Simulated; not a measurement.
Input

```yaml
crystal:
  lattice:
    - [0.0, 2.1911703225, 2.1911703225]
    - [2.1911703225, 0.0, 2.1911703225]
    - [2.1911703225, 2.1911703225, 0.0]
  atoms:
    - { symbol: Li, position: [0.0, 0.0, 0.0] }
hamiltonian:
  xc: rpbe
  pseudopotentials:
    kind: paw
    paw:
      Li: "pseudopotentials/Li.paw"
basis:
  ecutwfc: 420
  fft_grid_basis: typed
kpoints:
  mp_grid: { grid: [14, 14, 14], shift: [0, 0, 0] }
magnetization:
  spin_polarized: false
scf:
  occupations: { method: fermi_dirac, width: 0.1 }
  lower_state_search: "off"
output:
  stress: true
  write_density: true
  write_potential: true
  elf: true
  volumetric_format: npy
```

Output

```
Engine: dft, aarch64-unknown-linux-gnu
Pseudopotentials: kind: paw
Pseudopotential: Li, paw, valence charge 3, recommended cutoff 420 eV (normal) 
Functional definition: RPBE
  parameter kappa = 0.804
  parameter beta = 0.06672455060314922
  exchange = rpbe_x(kappa = kappa, mu = beta*pi^2/3)
  correlation = pbe_c(beta = beta)
Crystal: 1 atoms, lattice volume = 21.041 Å³
Basis set: ecut = 420 eV, 411 PW (Γ)
Bands: 6, of which v1, the nominal top of the filled ones, is band 2 counted from 1 (1 counted from 0)
Symmetry: 48 space group operations
Space group: Fm-3m (ITA 225), of the structure as read, at distance tolerance 2.8e-5 Å
k-points: 104 of 2744
Non-local potential: Li, projectors of the file, l = 0: 3, l = 1: 2, l = 2: 1
PAW form: soft (Blöchl's): semilocal exchange-correlation on the pseudo side does not see the compensation charge
PAW one-centre angular grid: Li, 110 points (default); XC on 64 Gauss nodes
Initial density: superposition of atomic densities (neutral atoms: chi_scale 0, normalization atom), corrected by the library's trained network
Initial wavefunctions: pseudopotential atomic-orbital guess
Functional: x = rpbe, c = pbe(β = 0.06672455060314922)
SCF iter   1: F=—  HF=-205.450639 eV  |F-HF|=—  |Δ(HF+E_count)|=         —  Δρ=1.20e-3  dr2=8.50e-5  ethr=1.77e-3  ⟨swp⟩=4.2  Hψ=4803  notcnv=0
SCF iter   2: F=—  HF=-205.450362 eV  |F-HF|=—  |Δ(HF+E_count)|=   2.77e-4  Δρ=4.98e-4  dr2=1.51e-5  ethr=2.83e-6  ⟨swp⟩=2.1  Hψ=1574  notcnv=0
SCF iter   3: F=—  HF=-205.450316 eV  |F-HF|=—  |Δ(HF+E_count)|=   4.62e-5  Δρ=2.29e-5  dr2=1.06e-7  ethr=5.02e-7  ⟨swp⟩=2.1  Hψ=787  notcnv=0
iter 4 did not close the SCF: its close was put off for the readings that it lacked (scf_convergence_deferred on its scf_iter line)
SCF iter   4: F=-205.450316 eV  HF=-205.450316 eV  |F-HF|=2.46e-9  |Δ(HF+E_count)|=   5.70e-8  Δρ=4.62e-6  dr2=1.70e-9  ethr=3.53e-9  ⟨swp⟩=2.1  Hψ=790  notcnv=0
iter 5 did not close the SCF: its close was put off for the readings that it lacked (scf_convergence_deferred on its scf_iter line)
SCF iter   5: F=-205.450316 eV  HF=-205.450316 eV  |F-HF|=1.14e-11  |Δ(HF+E_count)|=   2.00e-9  Δρ=4.71e-7  dr2=2.30e-11  ethr=5.65e-11  ⟨swp⟩=2.6  Hψ=787  notcnv=0
SCF iter   6: F=-205.450316 eV  HF=-205.450316 eV  |F-HF|=5.68e-14  |Δ(HF+E_count)|=  1.34e-11  Δρ=1.81e-8  dr2=3.53e-14  ethr=1.00e-12  ⟨swp⟩=3.0  Hψ=1913  notcnv=0
SCF 1 converged in 6 iterations: F = -205.450316 eV  dr2 = 3.53e-14
SCF converged after 6 iterations
Free energy (F): -205.450316 eV
Harris-Foulkes:  -205.450316 eV  (|F-HF|=5.68e-14)
Internal energy: -205.435886 eV  (E = F + TS)
E sigma→0 (E₀):  -205.443101 eV
Entropy (-TS):   -0.014430 eV (-14.430 meV/atom)
Fermi energy:    0.952241 eV
--- Per-component energies (eV) ---
  E_band       = -91.940403
  E_kinetic    = 21.088621
  E_local      = -133.382783  (includes V_loc(G=0)·N_el)
  E_nonlocal   = -33.295721
  E_hartree    = 39.660065
  E_xc         = -10.116683
  E_vxc        = -12.920274  (∫ρ·V_xc dr)
  E_paw        = -21.596455  (= ΣΔE_a)
  E_vpaw       = -12.750382  (= ΣTr[D̂ρ^β])
  E_aug_tail   = 0.000009  (compensation charges beyond the density's cutoff)
  E_ewald      = -67.792938
  E_smearing   = -0.014430  (= −TS)
  E_closure    = 0.000000  (closes the sum)
  Σ components = -205.450316   (vs F -205.450316, Δ=0.00e0)
--- Stress (GPa, compression-positive) ---
       -0.003399       0.000000       0.000000
        0.000000      -0.003399      -0.000000
        0.000000      -0.000000      -0.003399
  P = ⅓ Tr σ = -0.0034 GPa (-0.034 kbar)
--- Band table (eV; the first three rows and the last of 104) ---
  k-point 0: bands = ["-45.7833", "-2.5717", "15.0970", "15.0970", "15.0970", "18.7676"]
  k-point 1: bands = ["-45.7826", "-2.4809", "14.0934", "14.8883", "14.8883", "18.0559"]
  k-point 2: bands = ["-45.7805", "-2.2086", "12.0183", "14.4549", "14.4549", "18.0637"]
  k-point 103: bands = ["-45.7634", "3.9082", "4.9995", "5.2829", "9.3840", "17.5587"]
```

Command:

```sh
dft run input.yaml --threads 2 --pin off --max-ram 5120MiB --backend cpu --events-out ev --progress --plain --runs-dir out
```

On 2 threads of Arm Neoverse V2 (shared host) this took about 0.62 s of wall time and 1.1 s of CPU time.
